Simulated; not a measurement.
The calculation used an electronic-structure code, DFT PBE, scalar-relativistic, plane waves, PAW. Cutoff 420 eV, Γ-centred meshes of about 0.25 Å⁻¹ or finer for metals and 0.3 Å⁻¹ for insulators (2π included), Gaussian smearing. No spin polarisation.

This relaxed Cd₄Sb₂O cell comes from a structure search over trial cells.

Space group I4/mmm (No. 139). a = 4.626 Å, b = 4.626 Å, c = 16.021 Å, α = 90.00°, β = 90.00°, γ = 90.00°
```json
{"atom": "Cd", "site": "4d", "symmetry": "-4m2", "x": "0.5000", "y": "0.0000", "z": "0.2500"}
{"atom": "Cd", "site": "4c", "symmetry": "mmm.", "x": "0.0000", "y": "0.5000", "z": "0.0000"}
{"atom": "Sb", "site": "4e", "symmetry": "4mm", "x": "0.0000", "y": "0.0000", "z": "0.3643"}
{"atom": "O", "site": "2a", "symmetry": "4/mmm", "x": "0.0000", "y": "0.0000", "z": "0.0000"}
```

Q: Does it survive phonon and random-displacement tests?

A: As far as tested, yes. The phonons at Γ show no imaginary mode. (Phonon run: 10×10×10 k mesh, Gaussian smearing of 0.10 eV.) After random moves of the atoms it relaxes back. Other q points weren't tested. The optical modes at Γ run from 19 to 289 cm⁻¹. Around Cd on a site of symmetry -4m2 lie 4 Sb at 2.95 Å and 4 Cd at 3.27 Å; around Cd on a site of symmetry mmm lie 2 O at 2.31 Å and 4 Sb at 3.17 Å; Sb is surrounded by 4 Cd at 2.95 Å and 4 Cd at 3.17 Å; O is surrounded by 4 Cd at 2.31 Å.

Spin–orbit coupling, which can matter for Sb, is left out. Phonons of metals hang on the k mesh and the smearing.

Wall-clock times, where recorded: PBE cell relaxation (7 atoms), 5 min on one thread; PBE phonon run, 26 min on 3 threads. They ran on Arm Neoverse V2. Launch command of the longer: `dft run input.yaml --threads 3 --pin off --max-ram 7680MiB --backend cpu --events-out ev --progress --plain --runs-dir out`. This isn't a like-for-like benchmark. The hosts were shared, and the program was a development build.
